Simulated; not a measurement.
Elements on the sites of an ideal rock salt lattice, at a guessed lattice constant:

```
N Sc Hf
1.0
    -4.66397    4.66397    0.00000
    -4.66397    0.00000    4.66397
     0.00000    4.66397    4.66397
N Sc Hf
8 1 7
Cartesian
  -6.9960 6.9960 6.9960
  -4.6640 4.6640 6.9960
  -4.6640 6.9960 4.6640
  -6.9960 4.6640 4.6640
  -2.3320 4.6640 4.6640
  -4.6640 2.3320 4.6640
  -4.6640 4.6640 2.3320
  -2.3320 2.3320 2.3320
  -4.6640 4.6640 4.6640
  0.0000 0.0000 0.0000
  -2.3320 2.3320 0.0000
  -2.3320 0.0000 2.3320
  0.0000 2.3320 2.3320
  -4.6640 2.3320 2.3320
  -2.3320 4.6640 2.3320
  -2.3320 2.3320 4.6640
```

Cell and atoms were relaxed without symmetry on coarser meshes and computed once more. Level of theory: DFT PBE, scalar-relativistic, plane waves, PAW.

Plane waves to 420 eV, a k mesh through Γ of 5×5×5 on the computed 16-atom cell and Gaussian smearing (0.10 eV); no spin polarisation.

The relaxation ran on 3×3×3 k points with a smearing of 0.1 eV, from sites shaken by 0.02 Å.

Task: What does the relaxation give?

Result: A volume of 11.71 Å³/atom and no gap on the mesh. It lies 1.72 eV/atom below the elements' standard states (static lattices, no corrections for gases). The atoms leave their sites by 0.00 Å (root mean square) and 0.00 Å at most, and the cell stretches by up to 0.0 % at fixed volume.

```yaml
crystal:
  lattice:
    - [-4.54101, 4.54171, 0.00019]
    - [-4.54136, -0.00017, 4.54236]
    - [-0.00011, 4.54179, 4.54208]
  atoms:
    - { symbol: N, position: [0.74746, 0.75085, 0.75036] }
    - { symbol: N, position: [0.24712, 0.75088, 0.75050] }
    - { symbol: N, position: [0.74748, 0.25063, 0.75044] }
    - { symbol: N, position: [0.74742, 0.75083, 0.25020] }
    - { symbol: N, position: [0.24710, 0.25048, 0.75062] }
    - { symbol: N, position: [0.24706, 0.75089, 0.25007] }
    - { symbol: N, position: [0.74749, 0.25038, 0.25013] }
    - { symbol: N, position: [0.24742, 0.25080, 0.25035] }
    - { symbol: Sc, position: [0.49732, 0.50077, 0.50045] }
    - { symbol: Hf, position: [0.99730, 0.00074, 0.00047] }
    - { symbol: Hf, position: [0.49728, 0.00073, 0.00043] }
    - { symbol: Hf, position: [0.99727, 0.50075, 0.00038] }
    - { symbol: Hf, position: [0.99736, 0.00062, 0.50052] }
    - { symbol: Hf, position: [0.49738, 0.50076, 0.00033] }
    - { symbol: Hf, position: [0.49744, 0.00076, 0.50039] }
    - { symbol: Hf, position: [0.99724, 0.50072, 0.50043] }
```

Spin-orbit coupling is left out, which matters for the bands of heavy elements. Spin polarisation was left out, and a magnetic state may lie lower.

Cost: 2 runs of about 5.3 core-minutes in all (earlier runs that led there not counted), on Intel Xeon 6975P-C (Granite Rapids) (shared hosts).